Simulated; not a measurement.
**Relaxing an invented Si6Sn structure**

The calculation used DFT PBE, scalar-relativistic, plane waves, PAW. Cutoff 420 eV, Gaussian smearing, Γ-centred meshes. Cell and atoms relax first on a coarse mesh, the cell is then made exact in the group found at 0.06 to 0.08 Å, and last on a converged mesh; the steps can't lower the symmetry of their start. No spin polarisation.

This trial cell of Si6Sn was written down by chemical analogy (Cmcm, No. 63). Its size is a guess.

```yaml
crystal:
  lattice:
    - [2.05000, -5.28000, 0.00000]
    - [2.05000, 5.28000, 0.00000]
    - [0.00000, 0.00000, 12.27000]
  atoms:
    - { symbol: Si, position: [0.42900, 0.57100, 0.65880] }
    - { symbol: Si, position: [0.42900, 0.57100, 0.84120] }
    - { symbol: Si, position: [0.97160, 0.02840, 0.40950] }
    - { symbol: Si, position: [0.02840, 0.97160, 0.59050] }
    - { symbol: Si, position: [0.75680, 0.24320, 0.44510] }
    - { symbol: Si, position: [0.24320, 0.75680, 0.55490] }
    - { symbol: Si, position: [0.57100, 0.42900, 0.15880] }
    - { symbol: Si, position: [0.57100, 0.42900, 0.34120] }
    - { symbol: Si, position: [0.02840, 0.97160, 0.90950] }
    - { symbol: Si, position: [0.97160, 0.02840, 0.09050] }
    - { symbol: Si, position: [0.75680, 0.24320, 0.05490] }
    - { symbol: Si, position: [0.24320, 0.75680, 0.94510] }
    - { symbol: Sn, position: [0.28500, 0.71500, 0.25000] }
    - { symbol: Sn, position: [0.71500, 0.28500, 0.75000] }
```

The zero of energy is the elements' standard structures at the same level; no fitted shifts are applied. The references include grey tin.

Problem. Where does the relaxation end?

Solution. The symmetry stays Cmcm (No. 63). The volume per atom grows by 2.2 %, from 19.0 to 19.4 Å³. The shortest distance goes from 2.24 Å (Si–Si) to 2.36 Å (Si–Si). Conventional cell: a = 3.856 Å, b = 11.015 Å, c = 12.786 Å. Si on its first site has 4 Si at 2.36–2.44 Å and 3 Sn at 3.27–3.34 Å; Si on its second site has 4 Si at 2.38–2.42 Å and 2 Sn at 3.41 Å; around Si on its third site lie 4 Si at 2.38–2.44 Å and 2 Sn at 3.16 Å; around Sn lie 14 Si at 3.16–3.41 Å.

```cif
data_structure
_symmetry_space_group_name_H-M 'Cmcm'
_symmetry_Int_Tables_number 63
_cell_length_a 3.8556
_cell_length_b 11.0147
_cell_length_c 12.7861
_cell_angle_alpha 90.000
_cell_angle_beta 90.000
_cell_angle_gamma 90.000
_cell_volume 543.00
loop_
_atom_site_label
_atom_site_type_symbol
_atom_site_symmetry_multiplicity
_atom_site_Wyckoff_symbol
_atom_site_fract_x
_atom_site_fract_y
_atom_site_fract_z
_atom_site_occupancy
Si1 Si 8 f 0.50000 0.07012 0.15771 1
Si2 Si 8 f 0.00000 0.02995 0.90900 1
Si3 Si 8 f 0.00000 0.24206 0.94320 1
Sn1 Sn 4 c 0.50000 0.20712 0.75000 1
```

Problem. How does it come out in energy, and is it a metal?

Solution.

* Energy over the elements: +0.21 eV/atom
* Gap on the 8×8×4 mesh of the 14-atom cell: 0 eV (a metal)

A positive value: parting into the elements would lower its energy.

The last run used Gaussian smearing of 0.10 eV. A later test with randomly moved atoms came back to the same energy, though modes that don't fit the test's cell weren't probed.

Cost: of two of the runs behind this (PBE cell relaxation; inputs of 14 atoms), the shorter took 2.8 min of wall time and the longer 11 min, on one thread of AMD EPYC (Zen 3). Launch command: `dft run input.yaml --threads 1 --pin off --max-ram 2560MiB --backend cpu --events-out ev --progress --plain --runs-dir out`. The hosts were shared with other jobs. The program was a development build.
